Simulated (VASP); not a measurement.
# KI (Fm-3m) in VASP: a series of runs

The runs below take KI through relaxation of cell and atoms, single point, with LDA.

Program: VASP 6.6.1. These are calculated values, not measurements. Logs are shortened: lines on timing, memory, paths and dates and some standing lists are left out, and cuts for length are marked.

**The experiment to reproduce.**

A printed reference work, monograph reports, for a bulk crystal of KI: band gap 6.32 eV.

The results are compared with them further down.

### Step 1. The cell of the first run

The structure is cubic, space group Fm-3m (No. 225). Conventional cell: a = 7.066 Å, b = 7.066 Å, c = 7.066 Å, α = 90.00°, β = 90.00°, γ = 90.00°. K (site symmetry m-3m) has 6 I at 3.53 Å within 4.6 Å. I (site symmetry m-3m) has 6 K at 3.53 Å within 4.6 Å.

### Step 2. Relaxation of cell and atoms, LDA

Contents of INCAR:

```
PREC = Accurate ; ENCUT = 500
EDIFF = 1E-7 ; ISMEAR = 0
SIGMA = 0.01 ; LREAL = F
LASPH = T ; NELM = 120
ALGO = Normal ; ISIF = 3
LWAVE = F ; LCHARG = F
IBRION = 2 ; NSW = 100
EDIFFG = -0.002 ; GGA_COMPAT = F
NELMIN = 4
```

Contents of KPOINTS:

```
Automatic mesh
0
Gamma
  6 6 6
```

Contents of POSCAR:

```
KI
1.0
    0.0000000000      3.5327750000      3.5327750000
    3.5327750000      0.0000000000      3.5327750000
    3.5327750000      3.5327750000      0.0000000000
K I
1 1
Direct
    0.0000000000      0.0000000000      0.0000000000
    0.5000000000      0.5000000000      0.5000000000
```

Potentials or basis: VASP PAW LDA potentials, release 64 (K_sv, I).

The run is started by

```bash
$ cat potpaw_LDA.64/K_sv/POTCAR potpaw_LDA.64/I/POTCAR > POTCAR
$ mpirun -np 1 vasp_std > vasp.out
```

OUTCAR:

```text
PREC = Accurate
   ENCUT = 500
   EDIFF = 1E-7
   ISMEAR = 0
   LREAL = F
   LASPH = T
   NELM = 120
   ISIF = 3
   IBRION = 2
   NSW = 100
   EDIFFG = -0.002
   NELMIN = 4

 ion  position               nearest neighbor table
   1  0.000  0.000  0.000-   2 3.53   2 3.53   2 3.53   2 3.53   2 3.53   2 3.53
   2  0.500  0.500  0.500-   1 3.53   1 3.53   1 3.53   1 3.53   1 3.53   1 3.53

  LATTYP: Found a face centered cubic cell.
 ALAT       =     7.0655500000

  Lattice vectors:

 A1 = (   0.0000000000,   3.5327750000,   3.5327750000)
 A2 = (   3.5327750000,   0.0000000000,   3.5327750000)
 A3 = (   3.5327750000,   3.5327750000,   0.0000000000)

Analysis of symmetry for initial positions (statically):
=====================================================================
 Subroutine PRICEL returns:
 Original cell was already a primitive cell.

 Routine SETGRP: Setting up the symmetry group for a
 face centered cubic supercell.

 Subroutine GETGRP returns: Found 48 space group operations
 (whereof 48 operations were pure point group operations)
 out of a pool of 48 trial point group operations.

The static configuration has the point symmetry O_h .

Analysis of symmetry for dynamics (positions and initial velocities):
=====================================================================
 Subroutine PRICEL returns:
 Original cell was already a primitive cell.

 Routine SETGRP: Setting up the symmetry group for a
 face centered cubic supercell.

 Subroutine GETGRP returns: Found 48 space group operations
 (whereof 48 operations were pure point group operations)
 out of a pool of 48 trial point group operations.

The dynamic configuration has the point symmetry O_h .

 Subroutine INISYM returns: Found 48 space group operations
 (whereof 48 operations are pure point group operations),
 and found     1 'primitive' translations

----------------------------------------------------------------------------------------

                                     Primitive cell

  volume of cell :      88.1816

  direct lattice vectors                    reciprocal lattice vectors
     0.000000000  3.532775000  3.532775000    -0.141531799  0.141531799  0.141531799
     3.532775000  0.000000000  3.532775000     0.141531799 -0.141531799  0.141531799
     3.532775000  3.532775000  0.000000000     0.141531799  0.141531799 -0.141531799

  length of vectors
     4.996098318  4.996098318  4.996098318     0.245140266  0.245140266  0.245140266

  position of ions in fractional coordinates (direct lattice)
     0.000000000  0.000000000  0.000000000
     0.500000000  0.500000000  0.500000000

[... 81 lines left out ...]
   EFERMI =   0.00;   METHOD = LEGACY
   ISMEAR =     0;   SIGMA  =   0.01  broadening in eV -4-tet -1-fermi 0-gaus
   EFERMI_NEDOS =   21; number of points for ismear=-14 and -15
   IALGO  =     38    algorithm
   IMIX   =      4    mixing-type and parameters
     AMIX     =   0.40;   BMIX     =  1.00
     AMIX_MAG =   1.60;   BMIX_MAG =  1.00
  volume/ion in A,a.u.               =      44.09       297.54
  Fermi-wavevector in a.u.,A,eV,Ry     =   0.926806  1.751409 11.686988  0.858969
  Thomas-Fermi vector in A             =   2.052808
   LORBIT       =      0    0 simple, 1 ext, 2 COOP (PROOUT), +10 PAW based schemes
   GGA     = CA    functional components
   LHFCALC =     F    Hartree Fock is set to
   AEXX    =    0.0000 exact exchange contribution
   IVDW    =     0    specifies the selected vdW correction
   LEPSILON=     F    determine dielectric tensor
   LRPA    =     F    only Hartree local field effects (RPA)
 conjugate gradient relaxation of ions
 non-spin polarized calculation
 Gauss-broadening in eV      SIGMA  =   0.01
  energy-cutoff  :      500.00
  volume of cell :       88.18
 maximum number of plane-waves:      2253
   NGX = 19   NGY = 19   NGZ = 19

--------------------------------------- Ionic step        1  -------------------------------------------

 number of electron      16.0000000 magnetization

 Free energy of the ion-electron system (eV)
  ---------------------------------------------------
  ext. energy  EPLUGINS =         0.00000000
  ---------------------------------------------------
  free energy    TOTEN  =        -6.12856865 eV

  energy without entropy =       -6.12856865  energy(sigma->0) =       -6.12856865

------------------------ aborting loop because EDIFF is reached ----------------------------------------

  FORCE on cell =-STRESS in cart. coord.  units (eV):
  Direction    XX          YY          ZZ          XY          YZ          ZX
  --------------------------------------------------------------------------------------
  -------------------------------------------------------------------------------------
  Total       -0.7040111     -0.7040111     -0.7040111      0.0000000     -0.0000000      0.0000000
  in kB      -12.7912251    -12.7912251    -12.7912251      0.0000000     -0.0000000      0.0000000
  external PRESSURE =     -12.7912251 kB  Pullay stress =       0.0000000 kB
[... 23 lines left out ...]
--------------------------------------- Ionic step        2  -------------------------------------------

 number of electron      15.9999998 magnetization

 E-fermi :  -0.2891     XC(G=0):  -7.8258

 val. band max:       -0.3453488298   @ k =   0.0000   0.0000   0.0000
 cond. band min:       3.3909250358   @ k =   0.0000   0.0000   0.0000
 fundamental gap:      3.7362738656
 Fermi energy:        -0.2891257221

 k-point     1 :       0.0000    0.0000    0.0000
  band No.  band energies     occupation
      1     -28.4016      2.00000
      2     -12.1343      2.00000
      3     -12.1343      2.00000
      4     -12.1343      2.00000
      5     -10.9973      2.00000
      6      -0.3453      2.00000
      7      -0.3453      2.00000
      8      -0.3453      2.00000
      9       3.3909      0.00000
     10       5.9106      0.00000
     11       5.9106      0.00000
     12       5.9106      0.00000
[... 294 lines left out ...]
--------------------------------------- Ionic step        4  -------------------------------------------

 number of electron      16.0000002 magnetization

 Free energy of the ion-electron system (eV)
  ---------------------------------------------------
  ext. energy  EPLUGINS =         0.00000000
  ---------------------------------------------------
  free energy    TOTEN  =        -6.16686779 eV

  energy without entropy =       -6.16686779  energy(sigma->0) =       -6.16686779

 E-fermi :   0.0138     XC(G=0):  -8.0338

 val. band max:       -0.0390681433   @ k =   0.0000   0.0000   0.0000
 cond. band min:       3.8307294724   @ k =   0.0000   0.0000   0.0000
 fundamental gap:      3.8697976157
 Fermi energy:         0.0137841959

 k-point     1 :       0.0000    0.0000    0.0000
  band No.  band energies     occupation
      1     -28.0228      2.00000
      2     -11.7646      2.00000
      3     -11.7646      2.00000
      4     -11.7646      2.00000
      5     -10.7831      2.00000
      6      -0.0391      2.00000
      7      -0.0391      2.00000
      8      -0.0391      2.00000
      9       3.8307      0.00000
     10       6.1786      0.00000
     11       6.1786      0.00000
     12       6.1786      0.00000
[... 252 lines left out ...]
  FREE ENERGIE OF THE ION-ELECTRON SYSTEM (eV)
  ---------------------------------------------------
  free  energy   TOTEN  =        -6.1668677940 eV

  energy  without entropy=       -6.1668677940  energy(sigma->0) =       -6.16686779

 reached required accuracy - stopping structural energy minimisation
```

OSZICAR:

```text
N       E                     dE             d eps       ncg     rms          rms(c)
DAV:   1     0.932911352026E+02    0.93291E+02   -0.64125E+03   384   0.109E+03
DAV:   2     0.277977321239E+00   -0.93013E+02   -0.87294E+02   436   0.266E+02
DAV:   3    -0.588004596902E+01   -0.61580E+01   -0.61305E+01   496   0.581E+01
[... 35 lines left out ...]
DAV:   3    -0.616685764246E+01    0.43201E-03   -0.13589E-03   688   0.319E-01    0.971E-02
DAV:   4    -0.616686846310E+01   -0.10821E-04   -0.30638E-05   596   0.534E-02    0.353E-02
DAV:   5    -0.616686768476E+01    0.77835E-06   -0.44735E-05   696   0.395E-02    0.764E-03
DAV:   6    -0.616686778657E+01   -0.10181E-06   -0.32699E-07   416   0.553E-03    0.377E-03
DAV:   7    -0.616686779397E+01   -0.74056E-08   -0.84405E-08   336   0.321E-03
   4 F= -.61668678E+01 E0= -.61668678E+01  d E =-.382991E-01
```

It used 37 s of CPU time on 1 thread of Intel Xeon 8481C, with other jobs on the host.

Results:

| Quantity | Value |
| --- | --- |
| Free energy | -6.1669 eV |
| Relaxed volume | 39.75 Å³/atom |
| Relaxed cell | a = 4.826 Å, b = 4.826 Å, c = 4.826 Å, α = 60.00°, β = 60.00°, γ = 60.00° |
| Space group after relaxing (to 0.1 Å) | Fm-3m (No. 225) |
| Energy gained by relaxing | 19.1 meV/atom |
| Ionic steps | 4 |
| Pressure after relaxing | 0.0 GPa |
| Band gap on the k mesh | 3.87 eV |

The path:
```
step  energy change (eV)  largest force (eV/Å)  pressure (GPa)  volume (Å³)
   1              0.0000                0.0000           -1.28        88.18
   2             -0.0281                0.0000           -0.73        83.77
   3             -0.0382                0.0000           -0.07        79.86
   4             -0.0383                0.0000            0.01        79.50
```

Final structure:
```cif
data_structure
_symmetry_space_group_name_H-M 'P 1'
_symmetry_Int_Tables_number 1
_cell_length_a 4.8264
_cell_length_b 4.8264
_cell_length_c 4.8264
_cell_angle_alpha 60.000
_cell_angle_beta 60.000
_cell_angle_gamma 60.000
_cell_volume 79.50
loop_
_atom_site_label
_atom_site_type_symbol
_atom_site_fract_x
_atom_site_fract_y
_atom_site_fract_z
_atom_site_occupancy
K1 K 0.00000 0.00000 0.00000 1
I1 I 0.50000 0.50000 0.50000 1
```

Caveat: spin-orbit coupling is left out, which moves the levels of the heavy elements. Expect the measured gap to be larger: semilocal functionals such as LDA lack the derivative discontinuity.

### Step 3. Single point, LDA

This run uses another cell than the first one, of 39.70 Å³/atom.

Contents of INCAR:

```
SYSTEM = KI
PREC = Accurate ; ENCUT = 500
EDIFF = 1E-6 ; ISMEAR = 0
SIGMA = 0.01 ; LREAL = .FALSE.
LASPH = .TRUE. ; NELM = 120
ALGO = Normal ; ISIF = 2
LWAVE = .FALSE. ; LCHARG = .TRUE.
LELF = .TRUE. ; LVHAR = .TRUE.
NBANDS = 15 ; GGA_COMPAT = .FALSE.
```

Contents of KPOINTS:

```
Automatic mesh
0
G
  6 6 6
  0 0 0
```

Contents of POSCAR:

```
KI
1.0
    0.0000000000      3.4114965811      3.4114965811
    3.4114965811      0.0000000000      3.4114965811
    3.4114965811      3.4114965811      0.0000000000
K I
1 1
Direct
    0.0000000000      0.0000000000      0.0000000000
    0.5000000000      0.5000000000      0.5000000000
```

Potentials or basis: VASP PAW LDA potentials, release 64 (K_sv, I).

The run is started by

```bash
$ cat potpaw_LDA.64/K_sv/POTCAR potpaw_LDA.64/I/POTCAR > POTCAR
$ mpirun -np 1 vasp_std > vasp.out
```

Run time: 15 s. Hardware: 1 thread of Intel Xeon 8481C, shared host; peak memory 0.18 GiB.

Results (log left out):

| Quantity | Value |
| --- | --- |
| Free energy | -6.1661 eV |
| Pressure | 0.0 GPa |
| Band gap on the k mesh | 3.87 eV |

Levels at points of the mesh, in eV from the valence-band top:
```csv
k point,band 4,band 5,band 6,band 7,band 8,band 9,band 10,band 11,band 12,band 13
"(0.00, 0.00, 0.00)",-11.72,-10.75,0.00,0.00,0.00,3.87,6.22,6.22,6.22,7.05
"(0.50, 0.00, 0.00)",-11.73,-10.25,-1.65,-0.46,-0.46,5.36,7.72,8.18,8.18,8.63
"(0.50, 0.50, 0.00)",-11.76,-10.55,-1.21,-0.44,-0.44,4.49,5.73,8.04,8.85,9.04
```

Caveat: spin-orbit coupling is left out, which moves the levels of the heavy elements.

### Step 4. Single point, LDA

This run uses another cell than the first one, of 39.70 Å³/atom.

Contents of INCAR:

```
SYSTEM = KI
  PREC = Accurate
  ENCUT = 500
  EDIFF = 1E-6
  ISMEAR = -1
  SIGMA = 0.08
  LREAL = .FALSE.
  LASPH = .TRUE.
  NELM = 120
  ALGO = Normal
  ISIF = 2
  LWAVE = .FALSE.
  LCHARG = .TRUE.
  GGA = CA
  LELF = .TRUE.
  LVHAR = .TRUE.
  NBANDS = 15
  GGA_COMPAT = .FALSE.
```

Contents of KPOINTS:

```
regular mesh
0
G
  10 10 10
  0 0 0
```

Contents of POSCAR:

```
KI
1.0
    0.0000000000      3.4114761627      3.4114761627
    3.4114761627      0.0000000000      3.4114761627
    3.4114761627      3.4114761627      0.0000000000
K I
1 1
Direct
    0.0000000000      0.0000000000      0.0000000000
    0.5000000000      0.5000000000      0.5000000000
```

The run is started by

```bash
$ cat potpaw_LDA.64/K_sv/POTCAR potpaw_LDA.64/I/POTCAR > POTCAR
$ mpirun -np 1 vasp_std > vasp.out
```

Wall time 56 s (1 thread of Intel Xeon 8481C, shared host); peak memory 0.2 GiB.

Results (log left out):

| Property | Result |
| --- | --- |
| Free energy | -6.1661 eV |
| Pressure | 0.0 GPa |
| Band gap on the k mesh | 3.87 eV |

Levels at points of the mesh, in eV from the valence-band top:
| k point | band 4 | band 5 | band 6 | band 7 | band 8 | band 9 | band 10 | band 11 | band 12 | band 13 |
| --- | --- | --- | --- | --- | --- | --- | --- | --- | --- | --- |
| (0.00, 0.00, 0.00) | -11.72 | -10.75 | 0.00 | 0.00 | 0.00 | 3.87 | 6.22 | 6.22 | 6.22 | 7.05 |
| (0.50, 0.00, 0.00) | -11.73 | -10.25 | -1.65 | -0.46 | -0.46 | 5.36 | 7.72 | 8.18 | 8.18 | 8.63 |
| (0.50, 0.50, 0.00) | -11.76 | -10.55 | -1.21 | -0.44 | -0.44 | 4.49 | 5.73 | 8.04 | 8.85 | 9.04 |

Caveat: spin-orbit coupling is left out, which moves the levels of the heavy elements. A k mesh can miss the band edges.

### Step 5. The runs side by side

| task | cell | k mesh | smearing | gap on the mesh (eV) | pressure (GPa) |
| --- | --- | --- | --- | --- | --- |
| relaxation of cell and atoms | relaxed from a = 4.996 Å, angles 60.0°, 2 atoms | 6 × 6 × 6 | gaussian 0.01 eV | 3.87 | 0.0 |
| single point | a = 4.825 Å, angles 60.0°, 2 atoms | 6 × 6 × 6 | gaussian 0.01 eV | 3.87 | 0.0 |
| single point | a = 4.825 Å, angles 60.0°, 2 atoms | 10 × 10 × 10 | fermi-dirac 0.08 eV | 3.87 | 0.0 |

Alike in all rows: level LDA; potentials or basis VASP PAW LDA potentials, release 64 (K_sv, I); no spin polarisation; cutoff (eV) 500.

Caveats: spin-orbit coupling is left out, which moves the levels of the heavy elements.

Total energies depend on the potentials used, so only differences within one code and one set of settings carry meaning.

### Step 6. How close it comes

Step 3. Measured gap of KI: 6.32 eV (a printed reference work, monograph). This calculation gives 3.87 eV (-2.45 eV). Spin-orbit coupling on I is left out. The value is that of LDA, without temperature or zero-point motion. Semilocal functionals fall short of measured gaps as a rule.
